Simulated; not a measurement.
Energy, volume and coordination in In3SbO4

These are results of DFT PBE, scalar-relativistic, plane waves, PAW, not measurements. All cells share a 420 eV cutoff and Γ-centred k meshes spaced at most about 0.3 Å⁻¹ (about 0.25 or finer for metals, 2π included). No spin polarisation.

These are static total energies at zero pressure. Rows are sorted by volume; energies count from the lowest form computed. Coordination counts O atoms around In and Sb (those within 1.25 times the shortest such distance or 1.15 times the sum of covalent radii; a plus sign parts nearer from farther groups; the shortest distance is added where it is long for a bond; a slash parts the counts of unlike sites). The table shows 5 of 7 forms computed.

| row | form | source | atoms | coordination | V (Å³/atom) | gap on mesh (eV) | ΔE (meV/atom) |
| --- | --- | --- | --- | --- | --- | --- | --- |
| 1 | Pmm2 | invented | 8 | In 1+4/5, Sb 1+4 | 15.6 | 0 | ? |
| 2 | P4/mmm | invented | 8 | In 2+4/4+2 from 2.5 Å, Sb 4 | 15.8 | 0 | 227 |
| 3 | Pmm2 | invented | 8 | In 2/2+4/6, Sb 2 | 17.9 | 0 | 106 |
| 4 | R3m | invented | 8 | In 3+1, Sb 1 | 19.2 | 0 | 42 |
| 5 | P1 | invented | 8 | In 3/4, Sb 1 | 19.3 | 0.34 | 0 |

The cell of row 1:

```
CELL_PARAMETERS angstrom
3.28211 0.00000 0.00000
0.00000 3.45081 0.00000
0.00000 0.00000 11.01652
ATOMIC_POSITIONS crystal
In 0.50000 0.00000 0.12809
In 0.00000 0.00000 0.88543
In 0.00000 0.50000 0.36679
Sb 0.50000 0.50000 0.63225
O 0.50000 0.50000 0.81965
O 0.50000 0.00000 0.32762
O 0.00000 0.00000 0.67553
O 0.00000 0.50000 0.16464
```

Problem. How far above the lowest form does the open row lie?

Solution. 145 meV/atom, which puts it above row 3 and below row 2. Counting O atoms around In and Sb, row 1 has In 1+4/5, Sb 1+4 and the lowest form (row 5) has In 3/4, Sb 1.

An observed structure of this formula, if there is one, may be missing.

Weakly bound directions are ill-defined at this level, which has no dispersion term (Pmm2 at 17.9 Å³/atom), and this can change margins and order among such cells. Spin–orbit coupling, which can matter for Sb, is left out. Kohn–Sham gaps at this level usually fall short of measured ones. The missing spin–orbit coupling can work the other way here. Cells relaxed within their symmetry can be saddle points. Some structure types and database cells were kept out of the candidates from the start, so a known form may be missing.
